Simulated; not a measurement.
# Mg started in the widest void in wurtzite BN, 97 atoms, charge +1

The calculation used an electronic-structure code, DFT, PBEsol, PAW, plane waves.

Command:

```sh
dft run in.yaml --threads 8 --pin off --max-ram 17100MiB --runs-dir r --events-out ev --progress --plain
```

The input less its lattice and atoms (starting moments on atoms near the defect: 1 μB in all):

```yaml
crystal:
  symmetry: { detect: false }
kpoints:
  mp_grid: { grid: [1, 1, 1], shift: [0.25, 0.25, 0.25] }
hamiltonian:
  xc: pbesol
total_charge: 1
magnetization:
  spin_polarized: true
scf:
  occupations: { method: fermi_dirac, width: 0.01 }
relax:
  f_tol: 0.03
  max_steps: 80
  escape_saddle: false
  adjacent_minimum: "off"
output:
  forces: true
  eigenvalues: true
  populations: true
  charged_corrections: { epsilon: 7 }
```

Start:

```
B N Mg
1.0
     7.62299    0.00000    0.00000
     0.00000    8.80227    0.00000
     0.00000    0.00000    8.40658
B N Mg
48 48 1
Direct
  0.00007 0.16745 0.00077
  0.99510 0.16367 0.50511
  0.32728 0.16748 0.00231
  0.33048 0.16706 0.49892
  0.16826 0.42231 0.99789
  0.16803 0.41669 0.49755
  0.99628 0.66375 0.00052
  0.00500 0.66990 0.50147
  0.66659 0.17182 0.00151
  0.66838 0.16680 0.50099
  0.49569 0.41859 0.99476
  0.49790 0.41427 0.49867
  0.33431 0.66660 0.00357
  0.33517 0.66624 0.50160
  0.16373 0.91822 0.00198
  0.16739 0.91751 0.50095
  0.83382 0.41539 0.00255
  0.83496 0.41447 0.50069
  0.66657 0.67141 0.00167
  0.66478 0.66646 0.50341
  0.50384 0.91735 0.99881
  0.49609 0.91437 0.50192
  0.82781 0.91521 0.00050
  0.83152 0.91898 0.49725
  0.16712 0.08460 0.25106
  0.16843 0.08299 0.74818
  0.99843 0.33274 0.24814
  0.99896 0.33255 0.75096
  0.50409 0.07831 0.24599
  0.50198 0.08697 0.75012
  0.32912 0.32967 0.24954
  0.33610 0.32933 0.75220
  0.16281 0.58322 0.24771
  0.16312 0.58127 0.75005
  0.00133 0.83429 0.25260
  0.99663 0.83484 0.75017
  0.83604 0.08314 0.25405
  0.83340 0.08609 0.74838
  0.66493 0.33157 0.25092
  0.66812 0.33139 0.75389
  0.49957 0.58259 0.24952
  0.50032 0.57857 0.75069
  0.33380 0.83428 0.25004
  0.33514 0.83466 0.74832
  0.83399 0.58527 0.24916
  0.82963 0.58286 0.75055
  0.66641 0.82962 0.24922
  0.66855 0.83109 0.74686
  0.99969 0.17098 0.18903
  0.00055 0.16582 0.68828
  0.33311 0.16567 0.18336
  0.33365 0.16520 0.68548
  0.17016 0.41591 0.18381
  0.16361 0.41827 0.68681
  0.99998 0.66754 0.19176
  0.00057 0.66871 0.69166
  0.66356 0.17197 0.18822
  0.66662 0.16834 0.68634
  0.49974 0.41525 0.18810
  0.49857 0.41683 0.68678
  0.33382 0.66402 0.18838
  0.33215 0.66624 0.68754
  0.16769 0.91631 0.19105
  0.16436 0.91612 0.68979
  0.83079 0.42130 0.18833
  0.82896 0.41356 0.68858
  0.66542 0.66665 0.18185
  0.67154 0.67157 0.68819
  0.50050 0.91817 0.18516
  0.50063 0.91965 0.68747
  0.82927 0.91998 0.18403
  0.83799 0.91808 0.68860
  0.16620 0.08349 0.44297
  0.17071 0.07726 0.93462
  0.99827 0.32761 0.43814
  0.00132 0.33348 0.93594
  0.49907 0.08202 0.43286
  0.50852 0.08094 0.93807
  0.33534 0.33197 0.44318
  0.33306 0.33353 0.93924
  0.16298 0.58573 0.43734
  0.16531 0.58558 0.93326
  0.99631 0.83139 0.43932
  0.99646 0.83175 0.93866
  0.82793 0.08613 0.43907
  0.83298 0.08567 0.93713
  0.66468 0.33586 0.43771
  0.66874 0.32958 0.93768
  0.49786 0.58154 0.43895
  0.50060 0.58119 0.93703
  0.33163 0.83443 0.43649
  0.33177 0.83271 0.93983
  0.83566 0.58536 0.43714
  0.83180 0.58524 0.93302
  0.66401 0.83511 0.43426
  0.66764 0.83381 0.93675
  0.66859 0.50212 0.59706
```

Steps:

```tsv
step	energy less the first (eV)	largest force component (eV/Å)
start	0.000	10.820
1	-4.696	6.277
2	-6.638	0.801
3	-6.999	1.369
4	-7.614	1.323
5	-7.861	0.643
6	-7.952	0.255
7	-7.955	0.723
8	-7.999	0.278
9	-8.067	0.669
10	-8.110	0.288
11	-8.111	0.283
12	-8.119	0.246
13	-8.126	0.101
14	-8.128	0.032
15	-8.128	0.007
```

End:

```xyz
97
Lattice="7.6230 0.0000 0.0000 0.0000 8.8023 0.0000 0.0000 0.0000 8.4066" Properties=species:S:1:pos:R:3 pbc="T T T"
B     7.6207    1.4624    0.0031
B     0.0104    1.4416    4.2066
B     2.5296    1.4534    8.4054
B     2.5062    1.4095    4.2042
B     1.2604    3.6687    0.0011
B     1.2448    3.6645    4.2002
B     0.0075    5.8767    0.0189
B     0.0271    5.8914    4.2200
B     5.0761    1.4559    0.0085
B     5.0736    1.4440    4.2046
B     3.7942    3.6519    0.0022
B     3.5856    3.5482    4.0406
B     2.5233    5.8781    0.0173
B     2.5272    5.8352    4.1839
B     1.2707    8.0678    0.0054
B     1.2848    8.0503    4.2035
B     6.3500    3.6635    0.0085
B     6.4713    3.5860    4.1376
B     5.0780    5.8806    0.0275
B     5.5970    6.2960    4.3686
B     3.8033    8.0742    0.0149
B     3.8071    8.0677    4.2082
B     6.3589    8.0785    0.0185
B     6.3841    8.1009    4.2187
B     1.2632    0.7133    2.0980
B     1.2670    0.7244    6.3116
B     7.6220    2.9195    2.0726
B     0.0106    2.9239    6.3186
B     3.8003    0.7239    2.1020
B     3.7994    0.7294    6.3120
B     2.5017    2.8986    2.0583
B     2.4964    2.9051    6.3237
B     1.2576    5.1347    2.1053
B     1.2785    5.1366    6.3218
B     0.0063    7.3393    2.1021
B     0.0153    7.3559    6.3232
B     6.3522    0.7329    2.1044
B     6.3639    0.7526    6.3227
B     5.0664    2.9167    2.0729
B     5.0605    2.8804    6.3453
B     3.7639    5.1071    2.0998
B     3.7187    5.1550    6.3933
B     2.5395    7.3269    2.1062
B     2.5434    7.3433    6.3136
B     6.3439    5.1446    2.0899
B     6.4261    5.1860    6.3859
B     5.0769    7.3462    2.0968
B     5.1023    7.4149    6.3648
N     7.6205    1.4598    1.5701
N     0.0045    1.4752    5.7800
N     2.5273    1.4459    1.5628
N     2.5271    1.4539    5.7784
N     1.2547    3.6638    1.5632
N     1.2567    3.6657    5.7761
N     7.6169    5.8700    1.5771
N     0.0349    5.8792    5.8015
N     5.0751    1.4555    1.5734
N     5.0761    1.4624    5.7817
N     3.7908    3.6394    1.5527
N     3.7399    3.6284    5.8155
N     2.5197    5.8681    1.5647
N     2.5417    5.8712    5.7844
N     1.2712    8.0622    1.5719
N     1.2790    8.0686    5.7816
N     6.3427    3.6626    1.5773
N     6.3651    3.6607    5.7835
N     5.0667    5.8656    1.5975
N     5.1836    5.9971    5.8432
N     3.8040    8.0675    1.5773
N     3.8167    8.0749    5.7868
N     6.3570    8.0715    1.5788
N     6.3752    8.1173    5.8032
N     1.2604    0.6950    3.6756
N     1.2628    0.7281    7.8784
N     0.0235    2.8997    3.6504
N     7.6155    2.9337    7.8808
N     3.7950    0.7268    3.6789
N     3.8043    0.7333    7.8808
N     2.4295    2.8306    3.6351
N     2.5207    2.9232    7.8824
N     1.2445    5.1275    3.6822
N     1.2680    5.1334    7.8853
N     0.0292    7.3488    3.6684
N     0.0003    7.3384    7.8892
N     6.3646    0.7604    3.6781
N     6.3505    0.7415    7.8883
N     5.0527    2.8995    3.6497
N     5.0743    2.9289    7.8849
N     3.6076    4.9883    3.5866
N     3.7998    5.1380    7.9030
N     2.5535    7.3122    3.6788
N     2.5396    7.3362    7.8824
N     6.4159    5.1445    3.6618
N     6.3570    5.1373    7.9091
N     5.0913    7.4417    3.6451
N     5.0813    7.3545    7.9116
Mg    4.9608    4.5472    4.7908
```

Self-consistency was reached.

Time: 4.9 min of wall time on 8 threads of a Neoverse-V1 processor, on a host shared with other runs; peak host memory 2 GiB.

(1) How much energy did the relaxation gain, and which atom moved most?

The moment started at 1 μB and ended at 1.0 μB; no other spin state is shown. The program warned that the state may not be the lowest. The one k point has no symmetry partners, which can distort the end along one axis.

## Answers

(1) 8.13 eV in 15 steps, from a start with small random displacements (neighbours that lie too close to an added atom are first pushed off); atom 20 (B) moved 0.70 Å, the median atom 0.04 Å (drift of the whole cell removed).
